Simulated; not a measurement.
# Structures of FeCO₃: which is lowest?

Plane-wave DFT with scalar-relativistic PAW potentials, cutoff 420 eV, Γ-centred meshes chosen by cell and gap, Gaussian smearing with energies taken to zero width. Every cell was relaxed (cell and atoms) in a run of its own, within the symmetry of its start. Functional: PBEsol.

Relaxed structures (starts from databases or built by putting these elements on another compound's sites):
A. P4mm, 5 atoms in the computed cell, a = 3.555 Å, c = 4.998 Å; sites (symmetry × multiplicity) Fe 4mm × 1, C 4mm × 1, O 2mm. × 2 + 4mm × 1; start: built
B. I4mm, 5 atoms in the computed cell, a = 3.543 Å, c = 9.088 Å; sites (symmetry × multiplicity) Fe 4mm × 2, C 4mm × 2, O 2mm. × 4 + 4mm × 2; start: built

**Question.** Rank them by energy. Could pressure change the order?

**Answer.**
```csv
structure,group,E − E(lowest) (meV/atom),V (Å³/atom),gap on mesh (eV)
B,I4mm,0.0,11.41,0.00
A,P4mm,36,12.63,0.00
```

B is lowest, 36 meV/atom under A. The lowest is also the densest of these, so pressure wouldn't bring one of the others in at first order. Other structures may lie lower than all of these, and vibrations aren't counted.

The cell holds one magnetic atom, so it can only be ferromagnetic; an antiferromagnetic order may lie lower. Magnetic cells started from one order each; another order can shift an energy by tens of meV per atom.

Run times: of two timed runs behind this (PBEsol cell relaxation; inputs of 5 atoms), the shorter needed 6.5 min of wall time and the longer 6.7 min, on one thread of Arm Neoverse V2. Launch command: `dft run input.yaml --threads 1 --pin off --max-ram 2560MiB --backend cpu --events-out ev --progress --plain --runs-dir out`. The hosts were shared, and the program was a development build.
